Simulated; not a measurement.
Computed with DFT PBE, scalar-relativistic, plane waves, PAW. Cutoff 420 eV, Γ-centred meshes of about 0.25 Å⁻¹ or finer for metals and 0.3 Å⁻¹ for insulators (2π included), Gaussian smearing. No spin polarisation.

Relaxed structures of YTiGeAs₃, with energies over the first row. Coordination counts As atoms around Ge, Ti and Y (those within 1.25 times the shortest such distance or 1.15 times the sum of covalent radii; a plus sign parts nearer from farther groups).

| # | form | sites | V (Å³/atom) | coordination | ΔE (meV/atom) |
| --- | --- | --- | --- | --- | --- |
| 1 | R3 | Y 3a; Ti 3a; Ge 3a; As 9b | 22.1 | Y 6, Ti 6, Ge 3 | 0 |
| 2 | R3m | Y 3a; Ti 3a; Ge 3a; As 9b | 22.1 | Y 3+6, Ti 6, Ge 3 | 90 |

A further structure, relaxed alike:

```cif
data_structure
_symmetry_space_group_name_H-M 'P 1'
_symmetry_Int_Tables_number 1
_cell_length_a 8.7739
_cell_length_b 8.7739
_cell_length_c 4.0076
_cell_angle_alpha 102.177
_cell_angle_beta 102.177
_cell_angle_gamma 25.536
_cell_volume 129.84
loop_
_atom_site_label
_atom_site_type_symbol
_atom_site_fract_x
_atom_site_fract_y
_atom_site_fract_z
_atom_site_occupancy
Y1 Y 0.58951 0.58951 0.60146 1
Ti1 Ti 0.25628 0.25628 0.22159 1
Ge1 Ge 0.91307 0.91307 0.02030 1
As1 As 0.10039 0.10039 0.11386 1
As2 As 0.76286 0.76286 0.74595 1
As3 As 0.41036 0.41036 0.44603 1
```

Task: Place it among the others.

Result: It is the lowest, 114 meV/atom below row 1, with space group Cm (No. 8) and 21.6 Å³/atom. Counting As atoms around Ge, Ti and Y, this cell has Y 6, Ti 6, Ge 3+3 and row 1 has Y 6, Ti 6, Ge 3. Y has 6 As at 2.79–2.99 Å; around Ti lie 6 As at 2.60–2.84 Å; Ge is surrounded by 3 As at 2.57–2.59 Å and 3 As at 3.00–3.15 Å; As on its first site has 1 Ti at 2.61 Å, 4 Y at 2.79–2.80 Å and 1 Ge at 3.15 Å; 2 more sites not described.

Trial moments fell under 0.15 μB along the way in Cm; another start might hold them. With atoms moved at random, the further cell came back. Row 1 and row 2 had no clear such test and can be saddle points. Some structure types and database cells were kept out of the candidates from the start, so a known form may be missing.

Wall times, where recorded: PBE single point (6 atoms), 42 s on one thread; PBE cell relaxation (3 runs, 6 atoms), 94 s to 8.5 min each on one thread; PBE phonon run, 43 min on 3 threads. They ran on Intel Xeon at 2.7 GHz. Launch command of the longest: `dft run input.yaml --threads 3 --pin off --max-ram 7680MiB --backend cpu --events-out ev --progress --plain --runs-dir out`. The times give a sense of scale, and aren't a controlled comparison. The hosts were shared, and the program was a development build.
